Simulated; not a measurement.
All numbers below come from DFT PBE, scalar-relativistic, plane waves, PAW. Cutoff 420 eV, Γ-centred meshes of about 0.25 Å⁻¹ or finer for metals and 0.3 Å⁻¹ for insulators (2π included), Gaussian smearing. No spin polarisation.

These are static total energies at zero pressure.

Two relaxed structures of Hf2S:

A.

```xyz
6
Lattice="-2.6137 2.6137 4.2495 2.6137 -2.6137 4.2495 2.6137 2.6137 -4.2495" Properties=species:S:1:pos:R:3 pbc="T T T"
Hf    2.6137    0.0000    3.8249
Hf    0.0000    0.0000    5.9497
Hf    2.6137    0.0000    0.4247
Hf    0.0000    0.0000    2.5494
S     0.0000    0.0000    0.0000
S     0.0000    2.6137    2.1248
```

B.

```xyz
12
Lattice="7.2537 0.0000 0.0000 0.0000 3.3541 0.0000 0.0000 0.0000 8.9050" Properties=species:S:1:pos:R:3 pbc="T T T"
Hf    1.1661    2.5156    8.3952
Hf    2.4608    0.8385    3.9427
Hf    4.7929    2.5156    4.9623
Hf    6.0876    0.8385    0.5098
Hf    3.6083    2.5156    1.5051
Hf    7.2351    2.5156    2.9473
Hf    0.0186    0.8385    5.9576
Hf    3.6454    0.8385    7.3998
S     2.1391    2.5156    5.9253
S     1.4877    0.8385    1.4728
S     5.7660    2.5156    7.4322
S     5.1146    0.8385    2.9797
```

Question: Which form is favoured at zero pressure, and by what margin per atom?

Answer: B is lower, by 15 meV/atom. A has space group I4_1/amd (No. 141), 19.4 Å³/atom and no gap on its mesh; B has space group Pnma (No. 62), 18.1 Å³/atom and no gap. Counting S atoms around Hf (those within 1.25 times the shortest such distance or 1.15 times the sum of covalent radii, 1.27 where that leaves under three), A has Hf 3 and B has Hf 4. The denser one is the lower, and pressure would at first widen the difference. Both come from trial cells of a structure search, whose lowest cell (P6_3/mmc, 19.6 Å³/atom) lies 125 meV/atom below the lower of the two.

The k mesh leaves some 4 meV/atom of noise in the energy of each metallic cell. These runs have no spin–orbit coupling, which can matter for Hf. Cells relaxed within their symmetry can be saddle points. Some structure types and database cells were kept out of the candidates from the start, so a known form may be missing.

Cost: 3 of the runs behind this (PBE cell relaxation; inputs of 6 to 12 atoms) took 2.6 to 14 min of wall time each, on one thread of Arm Neoverse V1. Launch command: `dft run input.yaml --threads 1 --pin off --max-ram 2560MiB --backend cpu --events-out ev --progress --plain --runs-dir out`. The hosts were shared with other jobs. The program was a development build.
